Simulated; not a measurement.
The elements of this relaxed trial crystal are hidden behind letters.

```
lattice vectors (Å)
   5.9076    0.0000    0.0000
   0.0000    5.9076    0.0000
   0.0000    0.0000    5.9076
fractional positions
X 0.0000 0.5000 0.0000
X 0.5000 0.0000 0.0000
X 0.0000 0.0000 0.5000
Z 0.7351 0.7351 0.2649
Z 0.7351 0.2649 0.7351
Z 0.2649 0.7351 0.7351
Z 0.2649 0.2649 0.2649
```

Computed with an electronic-structure code, DFT PBE, scalar-relativistic, plane waves, PAW. Plane waves to 420 eV, a 6×6×6 mesh through Γ for the 7-atom cell and 0.10 eV Gaussian smearing; no spin polarisation.

```
Space group                              : P-43m (No. 215)
Conventional cell                        : a = 5.908 Å
Volume per atom                          : 29.45 Å³
Density                                  : 4.50 g/cm³
Energy over the elements                 : +0.34 eV/atom
Gap on the 6×6×6 mesh of the 7-atom cell : 0 eV (a metal)
```

Energies are uncorrected and count from the elements' standard states at the same level.

**Question.** X is a p-block element of period 3 and Z is a p-block element of period 5. Which elements are they?

**Answer.** X = Si, Z = Sn, so the formula is Si3Sn4. Density times volume gives a mean mass of 4.50 × 29.45/1.6605 = 79.8 u per atom, and this set has 79.9 u. Among the elements that the hints allow, noble gases aside, only these give it. Si is surrounded by 4 Sn at 2.61 Å; Sn has 3 Si at 2.61 Å.

Symmetry constrained the relaxation, so the result can be a saddle point. Another cell of the same search, in C2/m, lies 70 meV/atom lower, so this cell isn't the stable form at this level.

Cost: 3 of the runs behind this (PBE cell relaxation; inputs of 7 atoms) needed 18 s to 4.3 min of wall time each, on one thread of Intel Xeon at 2.7 GHz. Launch command: `dft run input.yaml --threads 1 --pin off --max-ram 2560MiB --backend cpu --events-out ev --progress --plain --runs-dir out`. The hosts were shared, and the program was a development build.
